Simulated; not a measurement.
# Calculated with an electronic-structure code: RbTbSe₂, single run

The input file (plane waves):

```yaml
crystal:
  lattice:
    - [0.0, 7.47401903, 0.0]
    - [-2.15756583, 1.24566984, 7.87545664]
    - [2.15756583, 1.24566984, 7.87545664]
  atoms:
    - { symbol: Se, position: [0.38309, 0.85073, 0.85073] }
    - { symbol: Se, position: [0.88309, 0.35073, 0.35073] }
    - { symbol: Se, position: [0.11691, 0.64927, 0.64927] }
    - { symbol: Se, position: [0.61691, 0.14927, 0.14927] }
    - { symbol: Tb, position: [0.25, 0.25, 0.25], spin: -5.8 }
    - { symbol: Tb, position: [0.75, 0.75, 0.75], spin: 5.8 }
    - { symbol: Rb, position: [0.0, 0.0, 0.0] }
    - { symbol: Rb, position: [0.5, 0.5, 0.5] }
kpoints:
  mp_grid: { grid: [3, 4, 4], shift: [0, 0, 0] }
magnetization:
  spin_polarized: true
scf:
  occupations: { method: fermi_dirac, width: 0.3 }
  n_extra_bands: 0
  max_iter: 75
hamiltonian:
  pseudopotentials: { kind: paw }
  xc: pbe
basis:
  ecutwfc: 420
output:
  forces: true
  stress: true
  eigenvalues: true
```

The command:

```bash
dft run input.yaml --threads 1 --pin off --max-ram 2560MiB --backend cpu --events-out ev --progress --plain --runs-dir out
```

Origin of the cell: a known structure type with other elements, at an estimated volume, so it need not be a known compound.

Output:

```
Error: inconsistent input (scf.n_extra_bands, scf.occupations.method): n_bands = 60 leaves no empty band above the 60 bands per channel that the deck's 120 electrons occupy, and the occupations search for the Fermi level (a smearing at a finite width, or tetrahedra): a level found among occupied bands alone can fill a metal as an insulator; raise scf.n_extra_bands until at least […]
```

**Question.** What is wrong with this input?

**Answer.** It holds too few bands: `scf.n_extra_bands` typed as 0; `scf.occupations` typed as { method: fermi_dirac, width: 0.3 }. The input was rejected before any iteration.

Time and hardware: the run behind this (8 atoms in its input) lasted 0.1 s of wall time on one thread of Intel Xeon Platinum 8375C (Ice Lake), with a peak memory of 0.13 GiB. The host was shared, and the program was a development build.
